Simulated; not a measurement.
# Cd₃HgO₄: computed properties

Computed with DFT PBE, scalar-relativistic, plane waves, PAW.

Plane waves to 420 eV, a k mesh through Γ of 8×8×12 on the computed 8-atom cell and Gaussian smearing (0.10 eV); no spin polarisation.

The structure is relaxed at this level of theory with its symmetry kept, and needn't be the ground state of this composition.

Space group Cmmm (No. 65), orthorhombic, a = 7.131 Å, b = 9.158 Å, c = 3.469 Å. Cd on a site of symmetry 2/m is surrounded by 2 O at 2.30 Å and 4 O at 2.49 Å; Cd on a site of symmetry mmm has 6 O at 2.32–2.43 Å; around Hg lie 2 O at 2.15 Å and 4 O at 2.67 Å; O on a site of symmetry 2mm has 4 Cd at 2.30–2.32 Å and 2 Hg at 2.67 Å; O on a site of symmetry m2m has 1 Hg at 2.15 Å and 5 Cd at 2.43–2.49 Å.

| Property | Result |
| --- | --- |
| Volume per atom | 14.16 Å³ |
| Formation energy from the elements' standard states (uncorrected) | -0.788 eV/atom |
| Kohn–Sham band gap | none (metal) |
| Density of states at the Fermi level | 0.2 states/eV per cell |
| Orbital (Löwdin) character within 0.5 eV of the Fermi level | O 2p 80 %, Hg 5d 8 % |
| Bader charge by site (e) | Cd (2 in the cell) 1.18, Cd (1 in the cell) 1.18, Hg (1 in the cell) 0.86, O (2 in the cell) -1.11, O (2 in the cell) -1.09 |

Spin-orbit coupling is left out, which matters for the bands of heavy elements.

The cell was found from a structure generator's guess, not taken from experiment. Löwdin shares on free-atom orbitals overweight diffuse shells.

Wall times with 8 atoms in the input, where recorded: PBE single point, 1.9 min; PBE cell relaxation, 6.8 min. They ran on one thread of AMD EPYC 9R45 (Zen 5). Launch command: `dft run input.yaml --threads 1 --pin off --max-ram 2560MiB --backend cpu --events-out ev --progress --plain --runs-dir out`. This isn't a like-for-like benchmark. The hosts were shared with other jobs. The program was a development build.
